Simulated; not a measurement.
The cell below belongs to a search over invented structures; it isn't taken from experiment.

Input and command of a plane-wave DFT calculation:

```yaml
crystal:
  lattice:
    - [2.99338642, 0.0, 0.0]
    - [0.0, 2.99338642, 0.0]
    - [0.0, 0.0, 14.96693209]
  atoms:
    - { symbol: Co, position: [0.0, 0.0, 0.7], spin: 3.0 }
    - { symbol: Co, position: [0.0, 0.0, 0.3], spin: 3.0 }
    - { symbol: Co, position: [0.0, 0.0, 0.5], spin: -3.0 }
    - { symbol: Si, position: [0.5, 0.5, 0.8] }
    - { symbol: Si, position: [0.5, 0.5, 0.0] }
    - { symbol: Si, position: [0.5, 0.5, 0.2] }
    - { symbol: Si, position: [0.5, 0.5, 0.4] }
    - { symbol: Si, position: [0.5, 0.5, 0.6] }
    - { symbol: Ru, position: [0.0, 0.0, 0.9] }
    - { symbol: Ru, position: [0.0, 0.0, 0.1] }
basis:
  ecutwfc: 420
kpoints:
  mp_grid: { grid: [6, 6, 1] }
hamiltonian:
  xc: pbe
scf:
  occupations: { method: gaussian, width: 0.1 }
  lower_state_search: "off"
output:
  forces: true
  stress: true
  eigenvalues: true
  populations: true
magnetization:
  spin_polarized: true
relax:
  adjacent_minimum: "off"
  f_tol: 0.04
  max_steps: 70
  cell: { stress_tol: 0.4 }
```

```bash
dft run input.yaml --threads 4 --pin off --max-ram 8192MiB --backend cpu --events-out ev --progress --plain --runs-dir out
```

Processor: AMD EPYC 7R43 64-Core Processor (Zen 3), 4 threads, on a host shared with other jobs.

Problem. Estimate time, memory and problem size.

Solution. About 76 s, peak memory 0.71 GiB. It solves 68 bands at 10 k points (after reduction by symmetry) with about 2259 plane waves (on the last cell), in 152 SCF iterations over 7 ionic steps.
